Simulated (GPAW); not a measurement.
Runs of GPAW 26.7.0 on CeN. Symmetry: Fm-3m, No. 225, cubic system. The conventional cell has a = 5.011 Å, b = 5.011 Å, c = 5.011 Å, α = 90.00°, β = 90.00°, γ = 90.00°. Around Ce (site symmetry m-3m) lie 6 N at 2.51 Å. Around N (site symmetry m-3m) lie 6 Ce at 2.51 Å. The cell was built by a generator and isn't the measured one.

```tsv
level	U	gap on the mesh (eV)	pressure (GPa)	moment (μB)	relaxed volume (Å³/atom)
LDA	-	none	0.1	0.00	15.26
LDA+U	Ce f U = 2 eV	none	0.0	0.00	(a)
LDA+U	Ce f U = 4 eV	none	0.0	0.00	15.12
LDA+U	Ce f U = 3 eV	none	-0.2	0.00	15.17
```

Alike in all rows: task relaxation of cell and atoms; potentials or basis the program's PAW data sets (release 1.2.1) made for this functional, pw; spin collinear, ferromagnetic start; cell relaxed; k mesh 7 × 7 × 7; cutoff (eV) 800; smearing fermi-dirac 0.05 eV.

Problem. Fill in the values left out.

Solution. (a) 15.19.

Caveats: one-centre terms of the f shell are cut off; the magnetic or orbital state may not be the lowest; each step starts from the last one's moments, so a moment once lost doesn't come back; the real-space grid changes only in steps as the cell moves; spin-orbit coupling is left out, which moves the levels of the heavy elements; without U or exact exchange the f levels are misplaced, which can close gaps and shift moments and volumes (some runs).

A k mesh can miss the band edges, and the runs leave out spin-orbit coupling on Ce.

A gap of «none» marks a metal or a gap under the smearing width.

Runs at the PBE level aren't shown here.

Wall time of the runs with 2 atoms in the input: LDA cell relaxation, 85 s; LDA+U cell relaxation (3 runs), 2.3 to 3.5 min each. They ran on one thread of Arm Neoverse V2. The times give a sense of scale, and aren't a controlled comparison. The hosts were shared with other jobs, which can slow a run.
